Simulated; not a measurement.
**Mg$_{2}$Ge: relaxation**

Launch command:

```bash
dft run input.yaml --threads 2 --pin off --max-ram 2560MiB --backend cpu --events-out ev --progress --plain --runs-dir out
```

input.yaml:

```yaml
crystal:
  lattice:
    - [0.0, 3.261416, 3.261416]
    - [3.261416, 0.0, 3.261416]
    - [3.261416, 3.261416, 0.0]
  atoms:
    - { symbol: Ge, position: [0.0, 0.0, 0.0] }
    - { symbol: Mg, position: [0.25, 0.25, 0.25] }
    - { symbol: Mg, position: [0.75, 0.75, 0.75] }
  symmetry: { tolerance: 0.0003 }
kpoints:
  mp_grid: { grid: [8, 8, 8], shift: [0, 0, 0] }
magnetization:
  noncollinear: true
  spin_orbit: true
scf:
  occupations: { method: fermi_dirac, width: 0.0148 }
  lower_state_search: "off"
hamiltonian:
  pseudopotentials: { kind: paw_fr }
  xc: r2scan
basis:
  ecutwfc: 500
  fft_grid_basis: typed
relax:
  max_steps: 40
  cell: { p_target: 0.0 }
  f_tol: 0.03
output:
  forces: true
  stress: true
  eigenvalues: true
  bader: true
  populations: true
  elf: true
  write_potential: true
  volumetric_format: npy
  dos:
    e_range: [-12, 8]
    de: 0.05
    projected: { site_lists: { Ge: [Ge], Mg: [Mg] } }
    method: { smearing: { sigma: 0.1, scheme: gaussian } }
checkpoint:
  read: saved_state
```

Origin of the cell: a known structure type with other elements, at an estimated volume, so it need not be a known compound.

The saved state is a converged single point of the same cell.

Steps («new basis» is an SCF on plane waves selected anew at the same cell):

```
step  ΔF (meV/atom)  max force component (eV/Å)  P (GPa)  volume (Å³)  SCF iterations   step was
   1            0.0                       0.000    -3.50        69.38               5   accepted
   2          -18.6                       0.000     0.77        63.65               7   accepted
   3          -19.2                       0.000    -0.09        64.62               6   accepted
   4          -19.2                       0.000     0.00        64.52               5   accepted
   5          -18.9                       0.000    -0.01        64.52               5  new basis
```

Before:

Space group Fm-3m (No. 225); the run's cell has a = 4.612 Å, b = 4.612 Å, c = 4.612 Å, α = 60.00°, β = 60.00°, γ = 60.00°. Shortest distances: Ge–Mg 2.82 Å, Mg–Mg 3.26 Å.

After:

Space group Fm-3m (No. 225); the run's cell has a = 4.502 Å, b = 4.502 Å, c = 4.502 Å, α = 60.00°, β = 60.00°, γ = 60.00°. Shortest distances: Ge–Mg 2.76 Å, Mg–Mg 3.18 Å.

```xyz
3
Lattice="0.0000 3.1833 3.1833 3.1833 0.0000 3.1833 3.1833 3.1833 0.0000" Properties=species:S:1:pos:R:3 pbc="T T T"
Ge    0.0000    0.0000    0.0000
Mg    1.5917    1.5917    1.5917
Mg    4.7750    4.7750    4.7750
```

| Item | Value |
| --- | --- |
| Free energy lowered by | 18.9 meV/atom |
| Volume change | -7.01 % |
| Final pressure | -0.01 GPa |
| Relaxation steps listed | 5 |

Caveats: the relaxation held the start's symmetry, so the end may be a saddle point.

The run took 110 s on 2 threads of Arm Neoverse V1 (shared host), peak memory 0.8 GiB, from a saved density.
